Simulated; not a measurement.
The calculation used an electronic-structure code, DFT PBE, scalar-relativistic, plane waves, PAW. Settings: cutoff 420 eV, Γ-centred meshes spaced at most about 0.3 Å⁻¹, and about 0.25 Å⁻¹ or finer for metals (2π included), Gaussian smearing. Spin is collinear.

Each guess is relaxed in cell and atoms at zero pressure, on a coarse mesh first where it starts far from rest and then on a converged one. The steps can't lower the symmetry of the start, but it can rise. Energies are static (0 K, no zero-point motion).

Two unrelaxed guesses for ScF5:

Guess 1.

```cif
data_structure
_symmetry_space_group_name_H-M 'P6/mmm'
_symmetry_Int_Tables_number 191
_cell_length_a 4.9967
_cell_length_b 4.9967
_cell_length_c 3.8239
_cell_angle_alpha 90.000
_cell_angle_beta 90.000
_cell_angle_gamma 120.000
_cell_volume 82.68
loop_
_atom_site_label
_atom_site_type_symbol
_atom_site_symmetry_multiplicity
_atom_site_Wyckoff_symbol
_atom_site_fract_x
_atom_site_fract_y
_atom_site_fract_z
_atom_site_occupancy
Sc1 Sc 1 a 0.00000 0.00000 0.00000 1
F1 F 3 g 0.50000 0.50000 0.50000 1
F2 F 2 c 0.66667 0.33333 0.00000 1
```

Guess 2.

```cif
data_structure
_symmetry_space_group_name_H-M 'F-43m'
_symmetry_Int_Tables_number 216
_cell_length_a 6.7942
_cell_length_b 6.7942
_cell_length_c 6.7942
_cell_angle_alpha 90.000
_cell_angle_beta 90.000
_cell_angle_gamma 90.000
_cell_volume 313.63
loop_
_atom_site_label
_atom_site_type_symbol
_atom_site_symmetry_multiplicity
_atom_site_Wyckoff_symbol
_atom_site_fract_x
_atom_site_fract_y
_atom_site_fract_z
_atom_site_occupancy
Sc1 Sc 4 b 0.50000 0.00000 0.00000 1
F1 F 16 e 0.37601 0.37601 0.12399 1
F2 F 4 d 0.25000 0.25000 0.75000 1
```

Question: Which guess leads to the lower structure, and by how much?

Answer: Guess 1 ends lower, by 66 meV/atom. Guess 1: P6/mmm at 13.8 Å³/atom → P6/mmm at 11.2 Å³/atom; Guess 2: F-43m at 13.1 Å³/atom → F-43m at 9.9 Å³/atom. Counting F atoms around Sc (those within 1.25 times the shortest such distance or 1.15 times the sum of covalent radii), the end of guess 1 has Sc 6 and the end of guess 2 has Sc 16. End of guess 1. Conventional cell: a = 3.971 Å, c = 4.935 Å. Around Sc lie 6 F at 2.29 Å; F on a site of symmetry -6m2 is surrounded by 3 Sc at 2.29 Å, 3 F at 2.29 Å and 6 F at 2.72 Å; F on a site of symmetry mmm is surrounded by 4 F at 1.99 Å and 4 F at 2.72 Å (long contacts). End of guess 2. Conventional cell: a = 6.190 Å. Around Sc lie 16 F at 2.56–2.68 Å; F on a site of symmetry -43m is surrounded by 12 F at 2.57 Å and 4 Sc at 2.68 Å; F on a site of symmetry 3m is surrounded by 6 F at 2.17–2.21 Å, 3 Sc at 2.56 Å and 3 F at 2.57 Å.

Ends held by symmetry can be saddle points. Neither end is the lowest form computed: that has space group P6/mmm (No. 191) and lies 0.50 eV/atom below the better end. Weakly bound directions are ill-defined at this level, which has no dispersion term (P6/mmm), and this can change margins and order among such cells. The magnetic state reached may not be the lowest. Some candidate types were left out of the draw beforehand, so a known form may be missing.
